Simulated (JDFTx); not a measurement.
# CuO (Pm-3m) in JDFTx: notebook, part 2 of 2

JDFTx 1.7.0 (patched build). The steps go on from the part before.

### Step 5. Relaxation of cell and atoms, RPBE

CuO.in

```
lattice \
    4.8236215721     0.0000000000     0.0000000000 \
    0.0000000000     4.8236215721     0.0000000000 \
    0.0000000000     0.0000000000     4.8236215721
coords-type Cartesian
ion Cu     0.0000000000     0.0000000000     0.0000000000 1
ion O      2.4118107861     2.4118107861     2.4118107861 1

ion-species pseudo/Cu.upf
ion-species pseudo/O.upf
elec-cutoff 50 400
elec-ex-corr gga-x-rpbe gga-c-pbe
kpoint-folding 5 5 5
elec-smearing Fermi 0.0018374661
elec-n-bands 19
electronic-SCF nIterations 100 energyDiffThreshold 1e-09
electronic-minimize nIterations 30 energyDiffThreshold 1e-7
forces-output-coords Cartesian
lattice-minimize nIterations 40 energyDiffThreshold 1e-6

dump-name run.$VAR
dump End Ecomponents EigStats BandEigs Kpoints Forces Stress ElecDensity KEdensity
```

Potentials or basis: SG15-PBE-1.2 with smoothed tails.

Run with:

```
$ jdftx -c 1 -i CuO.in -o CuO.out
```

What it wrote:

```text
*************** JDFTx 1.7.0 (patched build) ***************

Input parsed successfully to the following command list (including defaults):
[... the input with its defaults ...]

---------- Setting up symmetries ----------

Found 48 point-group symmetries of the bravais lattice
Found 48 space-group symmetries with basis
Applied RMS atom displacement 4.33008e-11 bohrs to make symmetries exact.

---------- Initializing the Grid ----------
R =
[      4.82362            0            0  ]
[            0      4.82362            0  ]
[            0            0      4.82362  ]
unit cell volume = 112.233
G =
[    1.30259          0          0  ]
[          0    1.30259          0  ]
[          0          0    1.30259  ]
Minimum fftbox size, Smin = [  44  44  44  ]
Chosen fftbox size, S = [  48  48  48  ]

---------- Initializing tighter grid for wavefunction operations ----------
R =
[      4.82362            0            0  ]
[            0      4.82362            0  ]
[            0            0      4.82362  ]
unit cell volume = 112.233
G =
[    1.30259          0          0  ]
[          0    1.30259          0  ]
[          0          0    1.30259  ]
Minimum fftbox size, Smin = [  32  32  32  ]
Chosen fftbox size, S = [  32  32  32  ]
[... 57 lines left out ...]
SCF: Cycle:  4   F: -198.142245899430719   dF: +1.238e-01   |Residual|: 7.726e-01   |deigs|: 5.167e-02
	FillingsUpdate:  mu: +0.630320490  nElectrons: 25.000000
SCF: Cycle:  5   F: -198.388205169263898   dF: -2.460e-01   |Residual|: 5.442e-01   |deigs|: 4.748e-02
	FillingsUpdate:  mu: +0.619310083  nElectrons: 25.000000
[... 59 lines left out ...]
# Energy components:
   Eewald =     -135.7121906176197967
       EH =       57.5210681401082979
     Eloc =     -131.5741317941046589
      Enl =      -62.9593412187429777
      Exc =      -21.0595686445153412
       KE =       95.2197015630194841
-------------------------------------
     Etot =     -198.5644625718550174
       TS =        0.0014150755995718
-------------------------------------
        F =     -198.5658776474545846

LatticeMinimize: Iter:   0  F: -198.565877647454585  |grad|_K:  3.774e-02

-------- Electronic minimization -----------
Will mix electronic density at each iteration.
	FillingsUpdate:  mu: +0.600774235  nElectrons: 25.000000
	FillingsUpdate:  mu: +0.572403068  nElectrons: 25.000000
SCF: Cycle:  0   F: -198.550106644298978   dF: +1.133e-02   |Residual|: 1.475e-01   |deigs|: 3.193e-04
	FillingsUpdate:  mu: +0.594202212  nElectrons: 25.000000
SCF: Cycle:  1   F: -198.546764432411152   dF: +3.342e-03   |Residual|: 1.147e-01   |deigs|: 3.716e-02
	FillingsUpdate:  mu: +0.589698146  nElectrons: 25.000000
SCF: Cycle:  2   F: -198.566310064285659   dF: -1.955e-02   |Residual|: 2.700e-02   |deigs|: 1.709e-02
	FillingsUpdate:  mu: +0.589634622  nElectrons: 25.000000
SCF: Cycle:  3   F: -198.567195593660699   dF: -8.855e-04   |Residual|: 6.615e-03   |deigs|: 2.848e-03
	FillingsUpdate:  mu: +0.589183903  nElectrons: 25.000000
SCF: Cycle:  4   F: -198.567200240150783   dF: -4.646e-06   |Residual|: 2.829e-03   |deigs|: 7.656e-04
	FillingsUpdate:  mu: +0.589213052  nElectrons: 25.000000
SCF: Cycle:  5   F: -198.567213573840917   dF: -1.333e-05   |Residual|: 3.148e-04   |deigs|: 2.943e-04
	FillingsUpdate:  mu: +0.589177071  nElectrons: 25.000000
[... 327 lines left out ...]
# Energy components:
   Eewald =     -129.8071004726544970
       EH =       61.1388294642567018
     Eloc =     -140.9814230023236235
      Enl =      -62.9320610663417384
      Exc =      -20.9885981626240188
       KE =       94.9993957627982581
-------------------------------------
     Etot =     -198.5709574768889638
       TS =        0.0015131141303535
-------------------------------------
        F =     -198.5724705910193109

LatticeMinimize: Iter:   6  F: -198.572470591019311  |grad|_K:  1.494e-05  alpha:  1.000e+00  linmin: -1.000e+00
LatticeMinimize: Converged (|Delta F|<1.000000e-06 for 2 iters).

Dumping 'run.eigStats' ...
	eMin: -3.621146 at state 0 ( [ +0.000000 +0.000000 +0.000000 ] spin 0 )
	HOMO: +0.491492 at state 8 ( [ +0.200000 +0.400000 +0.400000 ] spin 0 )
	mu  : +0.492868
	LUMO: +0.493059 at state 9 ( [ +0.400000 +0.400000 +0.400000 ] spin 0 )
	eMax: +1.400071 at state 5 ( [ +0.000000 +0.400000 +0.400000 ] spin 0 )
	HOMO-LUMO gap: +0.001566
	Optical gap  : +0.028454 at state 9 ( [ +0.400000 +0.400000 +0.400000 ] spin 0 )
Done!
```

Results:

```
Free energy                            : -5403.4322 eV
Relaxed volume                         : 9.50 Å³/atom
Relaxed cell                           : a = 2.669 Å, b = 2.669 Å, c = 2.669 Å, α = 90.00°, β = 90.00°, γ = 90.00°
Space group after relaxing (to 0.05 Å) : Pm-3m (No. 221)
Energy gained by relaxing              : 89.7 meV/atom
Ionic steps                            : 7
Pressure after relaxing                : 0.0 GPa
Band gap on the k mesh                 : none (metal or under the smearing width)
```

The path:
| step | energy change (eV) | largest force (eV/Å) | pressure (GPa) | volume (Å³) |
| --- | --- | --- | --- | --- |
| 1 | 0.0000 | 0.0000 | 27.55 | 16.63 |
| 2 | -0.0364 | 0.0000 | 23.97 | 16.86 |
| 3 | -0.1739 | 0.0000 | 3.94 | 18.55 |
| 4 | -0.1792 | 0.0000 | 0.77 | 18.91 |
| 5 | -0.1794 | 0.0000 | 0.12 | 18.99 |
| 6 | -0.1794 | 0.0000 | 0.02 | 19.00 |
| 7 | -0.1794 | 0.0000 | 0.01 | 19.01 |

Final structure:
```yaml
crystal:
  lattice:
    - [2.66867, 0.00000, 0.00000]
    - [0.00000, 2.66867, 0.00000]
    - [0.00000, 0.00000, 2.66867]
  atoms:
    - { symbol: Cu, position: [0.00000, 0.00000, 0.00000] }
    - { symbol: O, position: [0.50000, 0.50000, 0.50000] }
```

Levels at points of the mesh, in eV from the Fermi level:
```tsv
k point	band 11	band 12	band 13	band 14	band 15	band 16
(0.00, 0.00, 0.00)	-1.53	-1.53	-1.53	0.71	15.57	15.57
```

Caveat: the k mesh is coarse (spacing up to 0.49 Å⁻¹), so the values aren't converged; the plane waves are those of the starting cell, so after so large a change of volume the result is rough; the potentials were made for another functional, which shifts forces and pressure; an odd number of electrons without spin polarisation forces a metal; a magnetic or distorted state may lie lower; the run has no spin polarisation; semilocal functionals often make such compounds metallic where correlation or magnetic order opens a gap, which also shifts bond lengths.

### Step 6. Overview

```csv
level,gap on the mesh (eV),pressure (GPa),relaxed volume (Å³/atom)
LDA,none,0.0,8.37
PBE,none,0.0,9.16
PBEsol,none,0.0,8.70
RPBE,none,0.0,9.50
```

Alike in all rows: task relaxation of cell and atoms; potentials or basis SG15-PBE-1.2 with smoothed tails; no spin polarisation; cell relaxed; k mesh 5 × 5 × 5; cutoff (eV) 1361; smearing fermi-dirac 0.05 eV; the mesh is coarse, so values aren't converged.

Caveats: all runs use coarse meshes; an odd number of electrons without spin polarisation forces a metal; a magnetic or distorted state may lie lower; the run has no spin polarisation; semilocal functionals often make such compounds metallic where correlation or magnetic order opens a gap, which also shifts bond lengths; the potentials were made for another functional, which shifts forces and pressure (some runs); the plane waves are those of the starting cell, so after so large a change of volume the result is rough (some runs).

Total energies depend on the potentials used, so only differences within one code and one set of settings carry meaning.
